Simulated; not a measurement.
# NiSe: the cost of one run

Computed with an electronic-structure code (DFT LDA+U (U_eff = 1 eV on Ni d), plane waves, PAW, unless a step's input says otherwise).

## 1. The structure to begin with

Symmetry: P-6m2, No. 187, hexagonal system. Conventional cell: a = 3.555 Å, b = 3.555 Å, c = 3.470 Å, α = 90.00°, β = 90.00°, γ = 120.00°. Ni (site symmetry -6m2) is surrounded by 6 Se at 2.69 Å. Se (site symmetry -6m2) has 6 Ni at 2.69 Å as nearest neighbours.

As a file:

```xyz
2
Lattice="3.5554 0.0000 0.0000 -1.7777 3.0791 0.0000 0.0000 0.0000 3.4699" Properties=species:S:1:pos:R:3 pbc="T T T"
Ni    0.0000    0.0000    0.0000
Se    1.7777    1.0264    1.7349
```

Magnetic order typed: ferromagnetic.

An earlier series on this cell reached its lowest free state from «natural orbitals of the symmetric run, filled by rank», perhaps among other starts.

## 2. Random orbitals: single harmonics, second filling

File input.yaml:

```yaml
crystal:
  lattice:
    - [3.55539344, 0.0, 0.0]
    - [-1.77769672, 3.07906104, 0.0]
    - [0.0, 0.0, 3.46988785]
  atoms:
    - { symbol: Ni, position: [0.0, 0.0, 0.0], spin: 0.3 }
    - { symbol: Se, position: [0.6666666667, 0.3333333333, 0.5] }
basis:
  ecutwfc: 420
  ecutrho_ratio: 4
kpoints:
  mp_grid: { grid: [6, 6, 6] }
hamiltonian:
  xc: lda
  hubbard:
    sites:
      - { site: 0, l: d, u_eff: 1.0, starting_ns: [{ spin: up, occupation_matrix: s0up }, { spin: down, occupation_matrix: s0down }] }
    occupation_matrices:
      s0up:
        matrix:
          - [0.97, 0.0, 0.0, 0.0, 0.0]
          - [0.0, 0.97, 0.0, 0.0, 0.0]
          - [0.0, 0.0, 0.97, 0.0, 0.0]
          - [0.0, 0.0, 0.0, 0.97, 0.0]
          - [0.0, 0.0, 0.0, 0.0, 0.02]
      s0down:
        matrix:
          - [0.02, 0.0, 0.0, 0.0, 0.0]
          - [0.0, 0.97, 0.0, 0.0, 0.0]
          - [0.0, 0.0, 0.97, 0.0, 0.0]
          - [0.0, 0.0, 0.0, 0.97, 0.0]
          - [0.0, 0.0, 0.0, 0.0, 0.97]
    ns_hold: { iters: 12 }
scf:
  occupations: { method: gaussian, width: 0.05 }
  lower_state_search: "off"
  max_iter: 150
output:
  forces: true
  stress: true
  eigenvalues: true
  populations: true
  hubbard: { sites: [{ site: 0, l: d }] }
magnetization:
  spin_polarized: true
```

The typed matrices put 0.97 on the chosen orbitals and 0.02 on the others, and are held for 12 cycles.

Run with:

```bash
$ dft run input.yaml --threads 2 --pin off --max-ram 3072MiB --backend cpu --events-out ev --progress --plain --runs-dir out
```

Q: Estimate wall time and peak memory on 2 threads of Arm Neoverse V2, shared host.

About 13 s, with a peak of 0.4 GiB.
